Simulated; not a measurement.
input.yaml

```yaml
crystal:
  lattice:
    - [0.0, 1.8288709637, 1.8288709637]
    - [1.8288709637, 0.0, 1.8288709637]
    - [1.8288709637, 1.8288709637, 0.0]
  atoms:
    - { symbol: Co, position: [0.0, 0.0, 0.0], spin: 1.717 }
hamiltonian:
  xc: pbe
  pseudopotentials:
    kind: paw
    paw:
      Co: "pseudopotentials/Co.paw"
basis:
  ecutwfc: 420
  fft_grid_basis: typed
kpoints:
  mp_grid: { grid: [17, 17, 17], shift: [0, 0, 0] }
magnetization:
  spin_polarized: true
scf:
  occupations: { method: fermi_dirac, width: 0.05 }
  lower_state_search: "off"
output:
  stress: true
```

Output

```
Engine: dft, x86_64-unknown-linux-gnu
Pseudopotentials: kind: paw
Pseudopotential: Co, paw, valence charge 17, recommended cutoff 420 eV (normal) 
Functional definition: PBE
  parameter kappa = 0.804
  parameter beta = 0.06672455060314922
  exchange = pbe_x(kappa = kappa, mu = beta*pi^2/3)
  correlation = pbe_c(beta = beta)
Crystal: 1 atoms, lattice volume = 12.234 Å³
Basis set: ecut = 420 eV, 259 PW (Γ)
Bands: 14, of which v1, the nominal top of the filled ones, is band 9 counted from 1 (8 counted from 0)
Symmetry: 48 space group operations
Space group: Fm-3m (ITA 225), of the structure as read, at distance tolerance 2.3e-5 Å
Magnetic group: BNS 225.116 (UNI 1618), of the structure as read, at distance tolerance 2.3e-5 Å
k-points: 165 of 4913
Non-local potential: Co, projectors of the file, l = 0: 3, l = 1: 2, l = 2: 3, l = 3: 1
PAW form: soft (Blöchl's): semilocal exchange-correlation on the pseudo side does not see the compensation charge
PAW one-centre angular grid: Co, 590 points (default); XC on 64 Gauss nodes
Initial density: superposition of atomic densities (chi_scale 0.1, normalization cell)
Starting moments: Σ|m| = 1.717 μB on 1 of 1 site
Initial wavefunctions: pseudopotential atomic-orbital guess
Functional: x = pbe(κ = 0.804, μ = 0.2195149727645171), c = pbe(β = 0.06672455060314922)
iter 1 solved again at ethr=1.86e-4 eV; its pass at ethr=3.10e-3 eV (dr2=3.17e-2 eV) is discarded
SCF iter   1: F=—  HF=-5125.960389 eV  |F-HF|=—  |Δ(HF+E_count)|=         —  Δρ=5.26e-2 (↑2.89e-2 ↓5.26e-2)  dr2=3.17e-2  dr2_m=1.84e-1  M=1.684 μB ∫|m|=1.722 μB  β_m=1.00  ethr=1.86e-4  ⟨swp⟩=1.0  Hψ=30290  notcnv=0
SCF iter   2: F=—  HF=-5125.959841 eV  |F-HF|=—  |Δ(HF+E_count)|=   5.48e-4  Δρ=1.18e-2 (↑9.84e-3 ↓1.18e-2)  dr2=2.61e-3  dr2_m=1.12e-2  M=1.676 μB ∫|m|=1.793 μB  β_m=1.00  ethr=1.86e-4  ⟨swp⟩=2.9  Hψ=9294  notcnv=0
SCF iter   3: F=—  HF=-5125.990051 eV  |F-HF|=—  |Δ(HF+E_count)|=   3.02e-2  Δρ=7.62e-3 (↑3.40e-3 ↓7.62e-3)  dr2=2.68e-3  dr2_m=1.88e-3  M=1.682 μB ∫|m|=1.827 μB  β_m=1.00  ethr=1.54e-5  ⟨swp⟩=2.0  Hψ=9153  notcnv=0
SCF iter   4: F=—  HF=-5126.015177 eV  |F-HF|=—  |Δ(HF+E_count)|=   2.51e-2  Δρ=3.97e-3 (↑3.97e-3 ↓8.99e-4)  dr2=1.14e-3  dr2_m=3.98e-4  M=1.687 μB ∫|m|=1.842 μB  β_m=1.00  ethr=1.54e-5  ⟨swp⟩=2.0  Hψ=9609  notcnv=0  defer=1
SCF iter   5: F=—  HF=-5126.033120 eV  |F-HF|=—  |Δ(HF+E_count)|=   1.79e-2  Δρ=2.35e-3 (↑2.35e-3 ↓1.66e-3)  dr2=7.90e-5  dr2_m=3.96e-4  M=1.694 μB ∫|m|=1.855 μB  β_m=1.00  ethr=6.71e-6  ⟨swp⟩=2.1  Hψ=5822  notcnv=0  defer=1
SCF iter   6: F=—  HF=-5126.042836 eV  |F-HF|=—  |Δ(HF+E_count)|=   9.72e-3  Δρ=1.65e-3 (↑1.65e-3 ↓1.53e-3)  dr2=4.87e-5  dr2_m=2.13e-4  M=1.701 μB ∫|m|=1.865 μB  β_m=1.00  ethr=4.65e-7  ⟨swp⟩=2.0  Hψ=7431  notcnv=0  defer=1
SCF iter   7: F=—  HF=-5126.048544 eV  |F-HF|=—  |Δ(HF+E_count)|=   5.71e-3  Δρ=1.76e-3 (↑1.46e-3 ↓1.76e-3)  dr2=1.01e-4  dr2_m=1.41e-4  M=1.706 μB ∫|m|=1.873 μB  β_m=0.30  ethr=2.87e-7  ⟨swp⟩=2.0  Hψ=7459  notcnv=0  defer=1
Mixer restart at iter 7: flushing history
spin-set hold released at iteration 7 (site moments contracting): the magnetisation degrees of freedom join the quasi-Newton model from the next iteration; the mixer history was flushed
SCF iter   8: F=—  HF=-5126.052277 eV  |F-HF|=—  |Δ(HF+E_count)|=   3.73e-3  Δρ=1.89e-3 (↑1.89e-3 ↓1.78e-3)  dr2=7.82e-5  dr2_m=2.61e-4  M=1.710 μB ∫|m|=1.878 μB  β_m=0.65  ethr=2.87e-7  ⟨swp⟩=2.0  Hψ=6797  notcnv=0  defer=1
SCF iter   9: F=—  HF=-5126.056914 eV  |F-HF|=—  |Δ(HF+E_count)|=   4.64e-3  Δρ=4.31e-3 (↑9.84e-4 ↓4.31e-3)  dr2=1.76e-3  dr2_m=3.60e-4  M=1.727 μB ∫|m|=1.901 μB  β_m=0.60  ethr=2.87e-7  ⟨swp⟩=2.2  Hψ=8618  notcnv=0  defer=1
SCF iter  10: F=—  HF=-5126.056635 eV  |F-HF|=—  |Δ(HF+E_count)|=   2.79e-4  Δρ=2.00e-3 (↑2.00e-3 ↓5.84e-4)  dr2=2.39e-4  dr2_m=1.37e-4  M=1.725 μB ∫|m|=1.899 μB  β_m=0.66  ethr=2.87e-7  ⟨swp⟩=2.2  Hψ=8875  notcnv=0  defer=1
SCF iter  11: F=—  HF=-5126.056659 eV  |F-HF|=—  |Δ(HF+E_count)|=   2.46e-5  Δρ=5.10e-4 (↑5.10e-4 ↓2.15e-4)  dr2=1.75e-5  dr2_m=9.01e-6  M=1.727 μB ∫|m|=1.902 μB  β_m=0.83  ethr=2.87e-7  ⟨swp⟩=2.2  Hψ=7437  notcnv=0  defer=1
SCF iter  12: F=—  HF=-5126.056664 eV  |F-HF|=—  |Δ(HF+E_count)|=   4.45e-6  Δρ=7.08e-5 (↑6.71e-5 ↓7.08e-5)  dr2=4.86e-7  dr2_m=2.50e-7  M=1.728 μB ∫|m|=1.903 μB  β_m=0.92  ethr=1.03e-7  ⟨swp⟩=2.2  Hψ=6531  notcnv=0  defer=1
SCF iter  13: F=-5126.056664 eV  HF=-5126.056664 eV  |F-HF|=3.37e-9  |Δ(HF+E_count)|=   5.76e-7  Δρ=7.32e-6 (↑4.34e-6 ↓7.32e-6)  dr2=1.28e-9  dr2_m=2.71e-9  M=1.728 μB ∫|m|=1.903 μB  ethr=5.88e-10  ⟨swp⟩=2.3  Hψ=16466  notcnv=0
SCF 1 converged in 13 iterations: F = -5126.056664 eV  dr2 = 1.28e-9
SCF converged after 13 iterations
Magnetization: 1.7280 μB (9.3640 up, 7.6360 down)
Absolute magnetization: 1.9034 μB (∫|ρ↑−ρ↓|, with the PAW one-centre terms)
Spin contamination: 0.0335 ħ² per cell (⟨S²⟩ above its minimum at these occupations)
Per-site moments (μB) at R_I (Å): [(1.8071909174120773, 1.0668958247866431)]
Free energy (F): -5126.056664 eV
Harris-Foulkes:  -5126.056664 eV  (|F-HF|=3.37e-9)
Internal energy: -5126.045748 eV  (E = F + TS)
E sigma→0 (E₀):  -5126.051206 eV
Entropy (-TS):   -0.010916 eV (-10.916 meV/atom)
Fermi energy:    16.290002 eV
--- Per-component energies (eV) ---
  E_band       = -284.913191
  E_kinetic    = 450.090264
  E_local      = -3001.791469  (includes V_loc(G=0)·N_el)
  E_nonlocal   = 454.789872
  E_hartree    = 1251.761389
  E_xc         = -157.690587
  E_vxc        = -203.389689  (∫ρ·V_xc dr)
  E_paw        = -1515.053509  (= ΣΔE_a)
  E_vpaw       = -488.133182  (= ΣTr[D̂ρ^β])
  E_aug_tail   = 0.000074  (compensation charges beyond the density's cutoff)
  E_ewald      = -2608.151783
  E_smearing   = -0.010916  (= −TS)
  E_closure    = 0.000000  (closes the sum)
  Σ components = -5126.056664   (vs F -5126.056664, Δ=0.00e0)
--- Stress (GPa, compression-positive) ---
      -18.485527      -0.000000      -0.000000
       -0.000000     -18.485527       0.000000
        0.000000      -0.000000     -18.485527
  P = ⅓ Tr σ = -18.4855 GPa (-184.855 kbar)
```

Command:

```sh
dft run input.yaml --threads 1 --pin off --max-ram 3584MiB --backend cpu --events-out ev --progress --plain --runs-dir out
```

On 1 thread of Intel(R) Xeon(R) Platinum 8259CL CPU @ 2.50GHz (Skylake/Cascade Lake) (shared host) this took about 8.5 s of wall time and 7.7 s of CPU time.
